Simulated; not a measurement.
# NdBi (rocksalt structure)

The computed numbers are results of PBEsol, scalar-relativistic (collinear spin) in a plane-wave PAW code at 420 eV, Γ-centred 8×8×8 mesh, 0.05 eV Gaussian smearing. The datasets are the program's generated set soft_2.

```
Nd Bi
1.0
     0.00000    3.21837    3.21837
     3.21837    0.00000    3.21837
     3.21837    3.21837    0.00000
Nd Bi
1 1
Direct
  0.50000 0.50000 0.50000
  0.00000 0.00000 0.00000
```

The start was a prototype's sites filled with these elements; the Crystallography Open Database holds the compound in this structure.

Magnetic state: ferromagnetic, site spin moments Nd 3.19; Bi -0.08 μB.

Path: Γ–X–U | K–Γ–L–W–X, with Γ = (0.000, 0.000, 0.000), X = (0.500, 0.000, 0.500), U = (0.625, 0.250, 0.625), K = (0.375, 0.375, 0.750), L = (0.500, 0.500, 0.500), W = (0.500, 0.250, 0.750) in reciprocal vectors of the calculation's cell.

Problem. Is it a metal or an insulator, and if it has a gap, where are the band edges on this path?

Solution. A metal: bands cross the Fermi level.

Levels between -5 and 3 eV from the Fermi level at the path's named points:
```tsv
point	spin	below E_F (eV)	above E_F (eV)
Γ	up	-0.42 -0.42 -0.42 -0.41 -0.41 -0.41	0.29 1.47 1.47 1.47 1.89 1.89 1.89 2.27 2.27 2.92
Γ	down		0.42 0.42 0.42 1.55 1.79 1.79 1.79 2.45 2.45 2.45 2.62 2.62 2.66 2.66 2.66
X	up	-1.81 -0.81 -0.81 -0.50 -0.14 -0.14 -0.05	0.07 0.42 0.72 0.72
X	down	-1.73 -0.16 -0.16	0.17 1.65 1.76 1.80 1.80 2.29 2.62 2.62
U and K	up	-1.97 -1.71 -1.05 -0.50 -0.47 -0.24	0.06 0.07 0.19 0.42 1.62
U and K	down	-1.86 -1.62 -0.79	1.31 1.63 1.73 1.76 1.87 2.27 2.46 2.67
L	up	-3.43 -1.44 -1.44 -0.50 -0.50 -0.41	0.05 0.11 0.11 0.40
L	down	-3.37 -1.36 -1.36	1.49 1.71 1.71 1.77 2.28 2.28 2.46
W	up	-1.78 -1.55 -1.55 -0.49 -0.49 -0.31	0.06 0.06 0.12 0.42 2.85 2.85
W	down	-1.65 -1.45 -1.45	1.58 1.58 1.72 1.76 2.17 2.17 2.46
```

Formal charges Nd³⁺, Bi³⁻ leave Nd³⁺ with an open 4f³ shell. The run still finds no gap: within 0.1 eV of the Fermi level the projected states are 93 % Nd 4f. Apart from the f shell, rare-earth antimonides and bismuthides of this kind are mostly semimetals, since the Nd 5d band overlaps the anion's p band.

It took of the order of 30 core-seconds on a shared host.

Without a U the open 4f shell is pinned at the Fermi level, an artefact: in the real crystal it splits into occupied and empty levels away from it, and its large orbital moment is missing here. For elements this heavy, spin–orbit coupling would shift levels and gaps; it isn't included here. The run wasn't fully tested for a lower electronic state. Site moments are of spin, integrated over atomic spheres. Only parallel moments were tried, so the real magnetic order may be another.

The state of the open shells isn't shown to be the lowest, and forces and pressures are less sure for it.
